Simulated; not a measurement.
Theory: DFT PBE, scalar-relativistic, plane waves, PAW. All cells share a 420 eV cutoff and Γ-centred k meshes spaced at most about 0.3 Å⁻¹ (about 0.25 or finer for metals, 2π included). No spin polarisation.

Temperature and zero-point effects are left out.

Two forms of Al₆Ni₅Pt were relaxed alike.

A. Space group P4/mmm (No. 123), tetragonal, a = 2.920 Å, c = 17.671 Å. Al on its first site is surrounded by 4 Ni at 2.51 Å, 4 Pt at 2.67 Å and 5 Al at 2.86–2.92 Å; Al on its second site has 8 Ni at 2.51–2.52 Å and 6 Al at 2.86–2.92 Å; Al on its third site is surrounded by 8 Ni at 2.51 Å and 6 Al at 2.86–2.92 Å; Ni on a site of symmetry 4mm has 8 Al at 2.51 Å, 5 Ni at 2.87–2.92 Å and 1 Pt at 3.11 Å; Pt is surrounded by 8 Al at 2.67 Å, 4 Pt at 2.92 Å and 2 Ni at 3.11 Å; 2 more sites not described.

B. Space group P4/mmm (No. 123), tetragonal, a = 4.125 Å, c = 8.871 Å. Around Al on a site of symmetry mmm lie 8 Ni at 2.51–2.52 Å and 6 Al at 2.86–2.92 Å; Al on a site of symmetry 2mm is surrounded by 6 Ni at 2.50–2.59 Å, 2 Pt at 2.59 Å, 5 Al at 2.86–2.92 Å and 1 Al at 3.14 Å; around Ni on a site of symmetry 4mm lie 8 Al at 2.51–2.52 Å, 5 Ni at 2.85–2.92 Å and 1 Pt at 3.01 Å; Ni on a second site of symmetry 4mm has 8 Al at 2.50–2.52 Å and 6 Ni at 2.90–2.98 Å; Pt is surrounded by 8 Al at 2.59 Å and 6 Ni at 2.92–3.01 Å; 1 more site not described.

Question: Which is lower in energy, and by how much?

Answer: They are level within the accuracy (5 meV/atom apart, with B the lower in these runs). A has space group P4/mmm (No. 123), 12.6 Å³/atom and no gap on its mesh; B has space group P4/mmm (No. 123), 12.6 Å³/atom and no gap. Counting all near atoms (those within 1.25 times the shortest distance at each site; a plus sign parts nearer from farther groups; a slash parts the counts of unlike sites), A has Al 13/8+6, Ni 8+6, Pt 14 and B has Al 8+5/8+6, Ni 8+6, Pt 8+6. Both come from invented guesses. Shaken at random and relaxed again, A came back. Shaken at random and relaxed again, B came back. Checks on A: no imaginary mode at Γ (other wave vectors untested).

For metals, differences of a few meV/atom aren't resolved. Spin–orbit coupling, which can matter for Pt, is left out.
